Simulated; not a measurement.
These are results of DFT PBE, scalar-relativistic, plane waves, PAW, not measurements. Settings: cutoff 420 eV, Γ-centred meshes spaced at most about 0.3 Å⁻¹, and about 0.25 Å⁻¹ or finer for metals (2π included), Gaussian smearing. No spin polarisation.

Each guess is relaxed in cell and atoms at zero pressure, on a coarse mesh first where it starts far from rest and then on a converged one. The steps can't lower the symmetry of the start, but it can rise. Energies are static (0 K, no zero-point motion).

Two unrelaxed guesses for La4HfO:

A.

```cif
data_structure
_symmetry_space_group_name_H-M 'F-43m'
_symmetry_Int_Tables_number 216
_cell_length_a 8.2801
_cell_length_b 8.2801
_cell_length_c 8.2801
_cell_angle_alpha 90.000
_cell_angle_beta 90.000
_cell_angle_gamma 90.000
_cell_volume 567.68
loop_
_atom_site_label
_atom_site_type_symbol
_atom_site_symmetry_multiplicity
_atom_site_Wyckoff_symbol
_atom_site_fract_x
_atom_site_fract_y
_atom_site_fract_z
_atom_site_occupancy
La1 La 16 e 0.12532 0.37468 0.12532 1
Hf1 Hf 4 d 0.25000 0.25000 0.75000 1
O1 O 4 a 0.00000 0.00000 0.00000 1
```

B.

```cif
data_structure
_symmetry_space_group_name_H-M 'F-43m'
_symmetry_Int_Tables_number 216
_cell_length_a 8.5968
_cell_length_b 8.5968
_cell_length_c 8.5968
_cell_angle_alpha 90.000
_cell_angle_beta 90.000
_cell_angle_gamma 90.000
_cell_volume 635.34
loop_
_atom_site_label
_atom_site_type_symbol
_atom_site_symmetry_multiplicity
_atom_site_Wyckoff_symbol
_atom_site_fract_x
_atom_site_fract_y
_atom_site_fract_z
_atom_site_occupancy
La1 La 16 e 0.10984 0.39016 0.10984 1
Hf1 Hf 4 a 0.00000 0.00000 0.00000 1
O1 O 4 c 0.25000 0.25000 0.25000 1
```

**Question.** Where do they end, and which end is lower?

**Answer.** B ends lower, by 0.41 eV/atom. A: F-43m at 23.7 Å³/atom → F-43m at 29.7 Å³/atom; B: F-43m at 26.5 Å³/atom → F-43m at 37.4 Å³/atom. Counting Hf or La atoms around O (for each partner element, those within 1.25 times its shortest distance or 1.15 times the sum of covalent radii, where it is the nearest in units of that sum or under 1.3; the shortest distance is added where it is long for a bond), the end of A has O 12 from 3.7 Å and the end of B has O 4. End of A. Conventional cell: a = 8.933 Å. La has 6 La at 3.12–3.20 Å, 3 Hf at 3.70 Å and 3 O at 3.71 Å; Hf has 12 La at 3.70 Å and 4 O at 3.87 Å; O has 12 La at 3.71 Å and 4 Hf at 3.87 Å. End of B. Conventional cell: a = 9.650 Å. La is surrounded by 1 O at 2.27 Å, 3 La at 3.12 Å, 3 La at 3.71 Å and 3 Hf at 4.04 Å; around Hf lie 12 La at 4.04 Å and 4 O at 4.18 Å; O is surrounded by 4 La at 2.27 Å and 4 Hf at 4.18 Å.

Ends held by symmetry can be saddle points. Neither end is the lowest form computed: that has space group P4/mmm (No. 123) and lies 0.81 eV/atom below the better end. Even the lowest of the cells shown lies +0.32 eV/atom against the elements. These runs have no spin–orbit coupling, which can matter for Hf. Some types were kept out of the candidates beforehand, so the set may lack a known form.
